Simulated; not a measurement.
The calculation used DFT PBE, scalar-relativistic, plane waves, PAW. All cells share a 420 eV cutoff and Γ-centred k meshes spaced about 0.3 Å⁻¹ or finer (0.25 for metals, 2π included). Collinear spin where magnetic atoms keep a moment.

Temperature and zero-point effects are left out.

Compare these two cells of ReMoS4, each relaxed at this level.

A. (no moments)

```
Re Mo S
1.0
     3.15896    0.00000    0.00000
    -1.57948    2.73574    0.00000
     0.00000    0.00000   14.25735
Re Mo S
1 1 4
Direct
  0.00000 0.00000 0.50000
  0.00000 0.00000 0.00000
  0.33333 0.66667 0.88762
  0.33333 0.66667 0.38830
  0.66667 0.33333 0.61170
  0.66667 0.33333 0.11238
```

B. (ferromagnetic moments up to 0.4 μB)

```
Re Mo S
1.0
     3.22653    0.00000    0.00000
    -1.61327    2.79426    0.00000
     0.00000    0.00000   14.10333
Re Mo S
1 1 4
Direct
  0.66667 0.33333 0.50000
  0.33333 0.66667 0.00000
  0.00000 0.00000 0.39343
  0.66667 0.33333 0.89028
  0.66667 0.33333 0.10972
  0.00000 0.00000 0.60657
```

Question: Which is lower in energy, and by how much?

Answer: B is lower, by 166 meV/atom. A has space group P-3m1 (No. 164), 20.5 Å³/atom and no gap on its mesh; B has space group P-6m2 (No. 187), 21.2 Å³/atom and no gap. Counting S atoms around Mo and Re (those within 1.25 times the shortest such distance or 1.15 times the sum of covalent radii), A and B both have Re 6, Mo 6. Their magnetic states differ too, which can make part of the margin. Both come from trial cells of a structure search.

Weakly bound directions are ill-defined at this level, which has no dispersion term (P-3m1, P-6m2), and this can change margins and order among such cells. Spin–orbit coupling, which can matter for Re, is left out. In P-3m1 an odd number of electrons in the primitive cell allows no gap without spin; a larger cell or a magnetic state could open one. The magnetic state reached may not be the lowest. Trial moments fell under 0.15 μB along the way in P-3m1; another start might hold them. Cells relaxed within their symmetry can be saddle points. Some types were kept out of the candidates beforehand, so the set may lack a known form.

Cost: 3 of the runs behind this (PBE cell relaxation; inputs of 6 atoms) needed 29 s to 9.9 min of wall time each, on one thread of Arm Neoverse V2. Launch command: `dft run input.yaml --threads 1 --pin off --max-ram 2560MiB --backend cpu --events-out ev --progress --plain --runs-dir out`. The hosts were shared with other jobs. The program was a development build.
